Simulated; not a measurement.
The cell is built from the zincblende type as a first guess.

BiRh: DFT, PBE, PAW with the program's default frozen-core files, scalar-relativistic.

The relaxation starts from this cell:

```
CELL_PARAMETERS angstrom
0.00000 3.21951 3.21951
3.21951 0.00000 3.21951
3.21951 3.21951 0.00000
ATOMIC_POSITIONS crystal
Rh 0.00000 0.00000 0.00000
Bi 0.25000 0.25000 0.25000
```

Output:

```
Engine: dft
Pseudopotentials: kind: paw
Pseudopotential: Rh, paw, valence charge 17, recommended cutoff 420 eV (normal)
Pseudopotential: Bi, paw, valence charge 15, recommended cutoff 420 eV (normal)
Functional definition: PBE
  parameter kappa = 0.804
  parameter beta = 0.06672455060314922
  exchange = pbe_x(kappa = kappa, mu = beta*pi^2/3)
  correlation = pbe_c(beta = beta)
Crystal: 2 atoms, lattice volume = 66.742 Å³
Basis set: ecut = 420 eV, 1291 PW (Γ), exchange–correlation on 64×64×64 points (8 copies of the dense FFT grid, shifted against one another)
Bands: 20, of which v1, the nominal top of the filled ones, is band 16 counted from 1 (15 counted from 0)
Symmetry: 24 space group operations
Space group: F-43m (ITA 216), of the structure as read, at distance tolerance 4.1e-5 Å
k-points: 35 of 729 (time reversal used)
Non-local potential: Rh, projectors of the file, l = 0: 3, l = 1: 2, l = 2: 2, l = 3: 1
Non-local potential: Bi, projectors of the file, l = 0: 2, l = 1: 2, l = 2: 2, l = 3: 2
PAW form: soft (Blöchl's): semilocal exchange-correlation on the pseudo side does not see the compensation charge
PAW one-centre angular grid: Rh, 590 points (default); XC on 64 Gauss nodes
PAW one-centre angular grid: Bi, 590 points (default); XC on 64 Gauss nodes
Initial density: superposition of atomic densities (neutral atoms: chi_scale 0, normalization atom), corrected by the library's trained network
Initial wavefunctions: pseudopotential atomic-orbital guess
Functional: x = pbe(κ = 0.804, μ = 0.2195149727645171), c = pbe(β = 0.06672455060314922)
SCF iter   1: F=—  HF=-18798.536006 eV  |F-HF|=—  |Δ(HF+E_count)|=         —  Δρ=1.52e-3  dr2=1.60e-3  ethr=1.77e-3  ⟨swp⟩=5.3  Hψ=3034  notcnv=0
preconditioner: auto → LDOS  [metal: Δε(μ)=0.118 eV  Ē_g=14.588 eV  σ=0.050 eV  W_gap=0.42  n_scr=14 (ndim 8)  ℏωp=22.3 eV  f_vac=0.101  D(μ)=2.13/eV (n_scr^D=14)  β→1.0]
SCF iter   2: F=—  HF=-18798.537764 eV  |F-HF|=—  |Δ(HF+E_count)|=   1.76e-3  Δρ=6.79e-4  dr2=2.90e-4  ethr=5.00e-6  ⟨swp⟩=2.7  Hψ=1656  notcnv=0
SCF iter   3: F=—  HF=-18798.537763 eV  |F-HF|=—  |Δ(HF+E_count)|=   4.47e-7  Δρ=2.06e-4  dr2=2.70e-5  ethr=9.06e-7  ⟨swp⟩=2.8  Hψ=1187  notcnv=0
SCF iter   4: F=—  HF=-18798.537767 eV  |F-HF|=—  |Δ(HF+E_count)|=   3.32e-6  Δρ=6.26e-5  dr2=1.60e-6  ethr=8.44e-8  ⟨swp⟩=2.2  Hψ=1117  notcnv=0
SCF iter   5: F=—  HF=-18798.537767 eV  |F-HF|=—  |Δ(HF+E_count)|=   9.15e-8  Δρ=2.33e-5  dr2=2.62e-7  ethr=5.00e-9  ⟨swp⟩=2.8  Hψ=1258  notcnv=0
SCF iter   6: F=-18798.537767 eV  HF=-18798.537767 eV  |F-HF|=1.68e-8  |Δ(HF+E_count)|=   1.31e-8  Δρ=5.96e-6  dr2=2.36e-8  ethr=3.13e-10  ⟨swp⟩=8.9  Hψ=4527  notcnv=0
SCF 1 converged in 6 iterations: F = -18798.537767 eV  dr2 = 2.36e-8
  greatest PAW one-centre occupation: 1.000 electrons in one spin orbital (limit 2), on the Rh atom at site 0 (counted from 0), in its partial waves of l = 0
relax step   1: F+E_penalty+E_count = -18798.53776661 eV  Δ(F+E_penalty+E_count) = +0.000e0 eV  max|allowed force component| = 1.295e-16 eV/Å  Δτ_max = 0.0000 Å  P = -7.746 GPa  Ω = 66.742 Å³  (6 SCF iters, dr2 threshold 1.00e-7 eV, accepted)
Crystal: 2 atoms, lattice volume = 57.449 Å³
Basis set: ecut = 420 eV, 1139 PW (Γ), exchange–correlation on 64×64×64 points (8 copies of the dense FFT grid, shifted against one another)
Initial density: handed on by an earlier stage of this run
Initial wavefunctions: those handed on with the density
iter 1 solved again at ethr=1.11e-4 eV; its pass at ethr=3.10e-3 eV (dr2=3.56e-2 eV) is discarded
SCF iter   1: F=—  HF=-18798.822105 eV  |F-HF|=—  |Δ(HF+E_count)|=         —  Δρ=7.33e-3  dr2=3.76e-2  ethr=1.11e-4  ⟨swp⟩=1.9  Hψ=4261  notcnv=0
preconditioner: auto → LDOS  [metal: Δε(μ)=0.047 eV  Ē_g=15.220 eV  σ=0.050 eV  W_gap=0.23  n_scr=14 (ndim 8)  ℏωp=24.0 eV  f_vac=0.037  D(μ)=1.65/eV (n_scr^D=14)  β→1.0]
SCF iter   2: F=—  HF=-18798.820045 eV  |F-HF|=—  |Δ(HF+E_count)|=   2.06e-3  Δρ=4.90e-3  dr2=1.44e-2  ethr=1.11e-4  ⟨swp⟩=2.0  Hψ=1054  notcnv=0
SCF iter   3: F=—  HF=-18798.818201 eV  |F-HF|=—  |Δ(HF+E_count)|=   1.84e-3  Δρ=5.27e-4  dr2=1.39e-4  ethr=4.49e-5  ⟨swp⟩=2.0  Hψ=988  notcnv=0
SCF iter   4: F=—  HF=-18798.818261 eV  |F-HF|=—  |Δ(HF+E_count)|=   6.04e-5  Δρ=9.80e-5  dr2=5.82e-6  ethr=4.34e-7  ⟨swp⟩=2.6  Hψ=1251  notcnv=0
SCF iter   5: F=—  HF=-18798.818265 eV  |F-HF|=—  |Δ(HF+E_count)|=   3.60e-6  Δρ=3.09e-5  dr2=4.22e-7  ethr=1.82e-8  ⟨swp⟩=2.0  Hψ=1116  notcnv=0
SCF iter   6: F=-18798.818265 eV  HF=-18798.818265 eV  |F-HF|=2.60e-9  |Δ(HF+E_count)|=   9.78e-8  Δρ=6.32e-6  dr2=2.17e-8  ethr=6.25e-10  ⟨swp⟩=9.0  Hψ=4792  notcnv=0
SCF 2 converged in 6 iterations: F = -18798.818265 eV  dr2 = 2.17e-8
relax step   2: F+E_penalty+E_count = -18798.81826491 eV  Δ(F+E_penalty+E_count) = -2.805e-1 eV  max|allowed force component| = 1.446e-16 eV/Å  Δτ_max = 0.0000 Å  P = -0.658 GPa  Ω = 57.449 Å³  energy of the carried Pulay correction = +2.248e-3 eV  (6 SCF iters, dr2 threshold 2.00e-7 eV, accepted)
Crystal: 2 atoms, lattice volume = 56.716 Å³
Basis set: ecut = 420 eV, 1067 PW (Γ), exchange–correlation on 64×64×64 points (8 copies of the dense FFT grid, shifted against one another)
iter 1 solved again at ethr=5.82e-7 eV; its pass at ethr=3.10e-3 eV (dr2=1.86e-4 eV) is discarded
SCF iter   1: F=—  HF=-18798.819397 eV  |F-HF|=—  |Δ(HF+E_count)|=         —  Δρ=5.58e-4  dr2=2.04e-4  ethr=5.82e-7  ⟨swp⟩=2.6  Hψ=4291  notcnv=0
preconditioner: auto → LDOS  [metal: Δε(μ)=0.054 eV  Ē_g=15.279 eV  σ=0.050 eV  W_gap=0.26  n_scr=14 (ndim 8)  ℏωp=24.2 eV  f_vac=0.045  D(μ)=1.61/eV (n_scr^D=14)  β→1.0]
SCF iter   2: F=—  HF=-18798.819395 eV  |F-HF|=—  |Δ(HF+E_count)|=   2.27e-6  Δρ=4.05e-4  dr2=1.00e-4  ethr=5.82e-7  ⟨swp⟩=2.1  Hψ=1153  notcnv=0
SCF iter   3: F=—  HF=-18798.819381 eV  |F-HF|=—  |Δ(HF+E_count)|=   1.38e-5  Δρ=4.91e-5  dr2=1.25e-6  ethr=3.13e-7  ⟨swp⟩=2.0  Hψ=869  notcnv=0
SCF iter   4: F=-18798.819381 eV  HF=-18798.819381 eV  |F-HF|=1.70e-9  |Δ(HF+E_count)|=   3.29e-7  Δρ=1.02e-5  dr2=6.04e-8  ethr=6.25e-10  ⟨swp⟩=9.7  Hψ=4899  notcnv=0
SCF 3 converged in 4 iterations: F = -18798.819381 eV  dr2 = 6.04e-8
relax step   3: F+E_penalty+E_count = -18798.81938144 eV  Δ(F+E_penalty+E_count) = -1.117e-3 eV  max|allowed force component| = 1.735e-16 eV/Å  Δτ_max = 0.0000 Å  P = +0.266 GPa  Ω = 56.716 Å³  energy of the carried Pulay correction = +2.440e-3 eV  (4 SCF iters, dr2 threshold 2.00e-7 eV, accepted)
Crystal: 2 atoms, lattice volume = 56.920 Å³
iter 1 solved again at ethr=3.54e-8 eV; its pass at ethr=3.10e-3 eV (dr2=1.13e-5 eV) is discarded
SCF iter   1: F=—  HF=-18798.819499 eV  |F-HF|=—  |Δ(HF+E_count)|=         —  Δρ=1.57e-4  dr2=1.61e-5  ethr=3.54e-8  ⟨swp⟩=3.0  Hψ=4132  notcnv=0
preconditioner: auto → LDOS  [metal: Δε(μ)=0.051 eV  Ē_g=15.263 eV  σ=0.050 eV  W_gap=0.25  n_scr=14 (ndim 8)  ℏωp=24.1 eV  f_vac=0.048  D(μ)=1.63/eV (n_scr^D=14)  β→1.0]
SCF iter   2: F=—  HF=-18798.819499 eV  |F-HF|=—  |Δ(HF+E_count)|=   8.38e-7  Δρ=1.16e-4  dr2=8.08e-6  ethr=3.54e-8  ⟨swp⟩=2.0  Hψ=1257  notcnv=0
SCF iter   3: F=-18798.819497 eV  HF=-18798.819497 eV  |F-HF|=7.41e-9  |Δ(HF+E_count)|=   1.12e-6  Δρ=1.19e-5  dr2=6.89e-8  ethr=5.54e-10  ⟨swp⟩=8.1  Hψ=5048  notcnv=0
SCF 4 converged in 3 iterations: F = -18798.819497 eV  dr2 = 6.89e-8
relax step   4: F+E_penalty+E_count = -18798.81949749 eV  Δ(F+E_penalty+E_count) = -1.161e-4 eV  max|allowed force component| = 1.365e-16 eV/Å  Δτ_max = 0.0000 Å  P = +0.001 GPa  Ω = 56.920 Å³  energy of the carried Pulay correction = +2.387e-3 eV  (3 SCF iters, dr2 threshold 1.77e-7 eV, accepted)
Basis set: ecut = 420 eV, 1139 PW (Γ), exchange–correlation on 60×60×60 points (8 copies of the dense FFT grid, shifted against one another)
Initial wavefunctions: pseudopotential atomic-orbital guess (no wavefunctions were taken with the density)
iter 1 solved again at ethr=2.05e-7 eV; its pass at ethr=3.10e-3 eV (dr2=6.55e-5 eV) is discarded
SCF iter   1: F=—  HF=-18798.816593 eV  |F-HF|=—  |Δ(HF+E_count)|=         —  Δρ=3.34e-4  dr2=1.13e-5  ethr=2.05e-7  ⟨swp⟩=4.3  Hψ=5193  notcnv=0
SCF iter   2: F=—  HF=-18798.816605 eV  |F-HF|=—  |Δ(HF+E_count)|=   1.26e-5  Δρ=1.03e-4  dr2=4.01e-6  ethr=3.52e-8  ⟨swp⟩=2.0  Hψ=1257  notcnv=0
SCF iter   3: F=—  HF=-18798.816604 eV  |F-HF|=—  |Δ(HF+E_count)|=   1.82e-6  Δρ=1.94e-5  dr2=1.50e-7  ethr=1.25e-8  ⟨swp⟩=2.0  Hψ=1256  notcnv=0
SCF iter   4: F=—  HF=-18798.816603 eV  |F-HF|=—  |Δ(HF+E_count)|=   2.85e-7  Δρ=2.33e-6  dr2=1.06e-9  ethr=4.69e-10  ⟨swp⟩=3.0  Hψ=1318  notcnv=0
SCF iter   5: F=—  HF=-18798.816603 eV  |F-HF|=—  |Δ(HF+E_count)|=   1.75e-9  Δρ=3.88e-7  dr2=7.00e-11  ethr=3.30e-12  ⟨swp⟩=2.0  Hψ=1153  notcnv=0
SCF iter   6: F=-18798.816603 eV  HF=-18798.816603 eV  |F-HF|=3.64e-12  |Δ(HF+E_count)|=  4.37e-11  Δρ=1.04e-7  dr2=7.19e-12  ethr=1.00e-12  ⟨swp⟩=6.1  Hψ=3330  notcnv=0
SCF 5 converged in 6 iterations: F = -18798.816603 eV  dr2 = 7.19e-12
relax step   5: F+E_penalty+E_count = -18798.81660322 eV  Δ(F+E_penalty+E_count) = +2.894e-3 eV  max|allowed force component| = 2.047e-16 eV/Å  Δτ_max = 0.0000 Å  P = +0.011 GPa  Ω = 56.920 Å³  stress off target by 1.07e-2 GPa  SCF on the basis re-selected at this cell (its energy is not comparable with the rows above)  (6 SCF iters)
basis re-selected at this cell: Δ(F+E_penalty+E_count) = +2.894e-3 eV, ΔP = +0.009 GPa vs the last step (what re-selecting the basis moved, of the pressure what is left beyond the Pulay correction that the steps carried, after the strain that the cell walked since its last selection, with what the two solves' SCF thresholds leave and, on support functions, any second-order correction that the steps lacked; it is no measure of the basis error at this ecutwfc). The dense FFT grid was sized anew with the basis: this SCF ran on 30×30×30 points, the steps before it on 32×32×32, so part of this shift can come from that change (see relax.cell in the input reference). This SCF's stress stands 1.07e-2 GPa from its target on what of the cell is left free (relax.cell.stress_tol is 5.00e-2 GPa) and its largest allowed force component is 2.05e-16 eV/Å (relax.f_tol is 5.00e-3 eV/Å): within both
SCF converged after 6 iterations
Free energy (F): -18798.816603 eV
Harris-Foulkes:  -18798.816603 eV  (|F-HF|=3.64e-12)
Internal energy: -18798.803069 eV  (E = F + TS)
E sigma→0 (E₀):  -18798.809836 eV
Entropy (-TS):   -0.013534 eV (-6.767 meV/atom)
Fermi energy:    10.457796 eV
--- Per-component energies (eV) ---
  E_band       = -367.842580
  E_kinetic    = 878.170715
  E_local      = -4239.122935  (includes V_loc(G=0)·N_el)
  E_nonlocal   = 920.198412
  E_hartree    = 1528.065867
  E_xc         = -370.805492
  E_vxc        = -419.790926  (∫ρ·V_xc dr)
  E_paw        = -14254.416209  (= ΣΔE_a)
  E_vpaw       = -563.430121  (= ΣTr[D̂ρ^β])
  E_aug_tail   = 0.000450  (compensation charges beyond the density's cutoff)
  E_ewald      = -3260.893876
  E_smearing   = -0.013534  (= −TS)
  E_closure    = 0.000000  (closes the sum)
  Σ components = -18798.816603   (vs F -18798.816603, Δ=0.00e0)
--- Forces (eV/Å), atoms counted from 1 ---
  atom   1  Rh     0.00000000    -0.00000000    -0.00000000
  atom   2  Bi    -0.00000000     0.00000000     0.00000000
  max |Σ_I F_I| component: 2.94e-16 eV/Å
--- Stress (GPa, compression-positive) ---
        0.010705       0.000000       0.000000
        0.000000       0.010705      -0.000000
        0.000000      -0.000000       0.010705
  P = ⅓ Tr σ = 0.0107 GPa (0.107 kbar)
--- Band table (eV; the first three rows and the last of 35) ---
  k-point 0: bands = ["-67.2550", "-35.2160", "-35.2160", "-35.2160", "-12.1095", "-12.1095", "-12.1095", "-12.0743", "-12.0743", "-1.1330", "7.3399", "7.3399", "7.3399", "8.9033", "8.9033", "13.5235", "14.8021", "14.8021", "14.8021", "17.4863"]
  k-point 1: bands = ["-67.2550", "-35.2163", "-35.2160", "-35.2160", "-12.1106", "-12.1093", "-12.1093", "-12.0736", "-12.0736", "-1.0485", "7.2343", "7.3778", "7.3778", "8.8872", "8.8872", "12.8807", "14.4989", "14.4989", "14.7832", "17.6049"]
  k-point 2: bands = ["-67.2550", "-35.2169", "-35.2161", "-35.2161", "-12.1136", "-12.1085", "-12.1085", "-12.0722", "-12.0722", "-0.8223", "7.0012", "7.4672", "7.4672", "8.8665", "8.8665", "11.4627", "13.8880", "13.8880", "14.8742", "18.1574"]
  k-point 34: bands = ["-67.2549", "-35.2178", "-35.2169", "-35.2163", "-12.1181", "-12.1129", "-12.1033", "-12.0719", "-12.0648", "-0.0458", "6.9678", "7.4324", "8.2463", "8.7892", "9.0274", "9.5956", "9.7768", "11.0398", "17.3998", "17.9712"]
--- Relaxed structure (4 steps of the walk, 4 accepted, 1 SCFs on fresh bases) ---
  F+E_penalty+E_count = -18798.81660322 eV   max|allowed force component| = 2.047e-16 eV/Å   (the final SCF, on the basis selected at the relaxed cell)
  cell:  # Å, volume = 56.9202 Å³
    - [2.5338034634327577e-33, 3.053131590263554, 3.053131590263554]
    - [3.053131590263554, 1.6502836444919246e-34, 3.053131590263554]
    - [3.053131590263554, 3.053131590263554, -1.7890932750958578e-34]
  atoms:
    - { symbol: Rh, position: [-3.128119620298121e-34, 2.5299134777709903e-34, 3.850952042518404e-34] }
    - { symbol: Bi, position: [0.25, 0.25, 0.25] }
```

The run behind this (2 atoms in its input) took 18 s on one thread of Intel Xeon 6975P-C (Granite Rapids). Launch command: `dft run input.yaml --threads 1 --pin off --max-ram 2048MiB --backend cpu --events-out ev --progress --plain --runs-dir out`. The host was shared with other jobs. The program was a development build.
